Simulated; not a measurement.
Relaxing an invented Ge2Pt3 structure

These are results of DFT PBE, scalar-relativistic, plane waves, PAW, not measurements. Cutoff 420 eV, Gaussian smearing, Γ-centred meshes. Cell and atoms relax first on a coarse mesh, the cell is then made exact in the group found at 0.06 to 0.08 Å, and last on a converged mesh; the steps can't lower the symmetry of their start. No spin polarisation.

This trial cell of Ge2Pt3 was written down by chemical analogy (R32, No. 155). Its size is a guess.

```yaml
crystal:
  lattice:
    - [3.06500, 1.76958, 2.53333]
    - [-3.06500, 1.76958, 2.53333]
    - [0.00000, -3.53916, 2.53333]
  atoms:
    - { symbol: Ge, position: [0.25300, 0.25300, 0.25300] }
    - { symbol: Ge, position: [0.74700, 0.74700, 0.74700] }
    - { symbol: Pt, position: [0.25000, 0.75000, 0.50000] }
    - { symbol: Pt, position: [0.50000, 0.25000, 0.75000] }
    - { symbol: Pt, position: [0.75000, 0.50000, 0.25000] }
```

Formation energies are uncorrected and refer to the elements' standard structures at the same level.

Question: What does it relax into?

Answer: The symmetry stays R32 (No. 155). The volume per atom grows by 14.0 %, from 16.5 to 18.8 Å³. The shortest distance goes from 2.42 Å (Ge–Pt) to 2.46 Å (Ge–Pt). Conventional cell: a = 6.402 Å, c = 7.945 Å. Around Ge lie 3 Pt at 2.46 Å and 3 Pt at 2.65 Å; Pt is surrounded by 2 Ge at 2.46 Å, 2 Ge at 2.65 Å and 4 Pt at 2.76–2.92 Å.

```cif
data_structure
_symmetry_space_group_name_H-M 'P 1'
_symmetry_Int_Tables_number 1
_cell_length_a 4.5470
_cell_length_b 4.5470
_cell_length_c 4.5470
_cell_angle_alpha 89.489
_cell_angle_beta 89.489
_cell_angle_gamma 89.489
_cell_volume 94.00
loop_
_atom_site_label
_atom_site_type_symbol
_atom_site_fract_x
_atom_site_fract_y
_atom_site_fract_z
_atom_site_occupancy
Ge1 Ge 0.24318 0.24318 0.24318 1
Ge2 Ge 0.75682 0.75682 0.75682 1
Pt1 Pt 0.23632 0.76368 0.50000 1
Pt2 Pt 0.50000 0.23632 0.76368 1
Pt3 Pt 0.76368 0.50000 0.23632 1
```

Question: How does it come out in energy, and is it a metal?

Answer: The energy over the elements is −0.33 eV/atom. The gap on the 6×6×6 mesh of the 5-atom cell is 0 eV (a metal).

The last run used Gaussian smearing of 0.10 eV. Spin–orbit coupling, which can matter for Pt, is left out. Symmetry constrained the relaxation, so the result can be a saddle point. Another cell of the same search, in P-4m2, lies 58 meV/atom lower, so this cell isn't the stable form at this level.

Cost: 3 of the runs behind this (PBE cell relaxation; inputs of 5 atoms) needed 65 s to 3.3 min of wall time each, on one thread of Intel Xeon at 2.5 GHz (Skylake/Cascade Lake). Launch command: `dft run input.yaml --threads 1 --pin off --max-ram 2560MiB --backend cpu --events-out ev --progress --plain --runs-dir out`. The hosts were shared with other jobs. The program was a development build.
